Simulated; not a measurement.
Start of a relaxation of TiSi2N3:

```
CELL_PARAMETERS angstrom
-1.64476 1.64476 6.97813
1.64476 -1.64476 6.97813
1.64476 1.64476 -6.97813
ATOMIC_POSITIONS crystal
Ti 0.50000 0.50000 0.00000
Si 0.83333 0.83333 0.00000
Si 0.16667 0.16667 0.00000
N 0.00000 0.00000 0.00000
N 0.66667 0.66667 0.00000
N 0.33333 0.33333 0.00000
```

Level of theory: DFT PBE, scalar-relativistic, plane waves, PAW. Cutoff 420 eV, Gaussian smearing, Γ-centred meshes. Cell and atoms relax first on a coarse mesh and then on a finer one. In between, the cell is made exact in the group found at 0.06 Å. In metals the finer mesh still leaves noise of several meV/atom or more. The steps can't lower the symmetry of their start. Collinear spin, starting moments Ti 1.0 μB; they died out on the coarse mesh, so the last step has no spin.

A guess keeps its type if space group and coordination stay and the shape of the cell changes little (axis ratios within about 15 %, angles within 6°); the volume may change.

**Question.** Will the relaxed cell still be of the starting type?

**Answer.** It keeps its type. The symmetry stays I4/mmm (No. 139). The volume per atom shrinks by 25.6 %, from 12.6 to 9.4 Å³. The shortest distance goes from 2.33 Å (Si–N and Ti–N) to 2.05 Å (Si–N). The ratio c/a of the conventional cell changes by a factor of 1.03. Counting neighbours within 15 % of an atom's shortest distance, the start has N 6, Si 6, Ti 6 and the end N 6, Si 6, Ti 6.

The last run used an 18×18×18 mesh for its 6-atom cell and Gaussian smearing of 0.10 eV. A structure relaxed within its symmetry needn't be a true minimum. Another cell of TiSi2N3 relaxed alike, in Cm, lies 0.51 eV/atom lower, so this cell isn't the stable form at this level.

Wall-clock times with 6 atoms in the input, where recorded: PBE single point, 13 s; PBE cell relaxation (3 runs), 64 s to 7.2 min each. They ran on one thread of Intel Xeon 6975P-C (Granite Rapids). Launch command: `dft run input.yaml --threads 1 --pin off --max-ram 2560MiB --backend cpu --events-out ev --progress --plain --runs-dir out`. Each time covers all that its run computed. The hosts were shared with other jobs. The program was a development build.
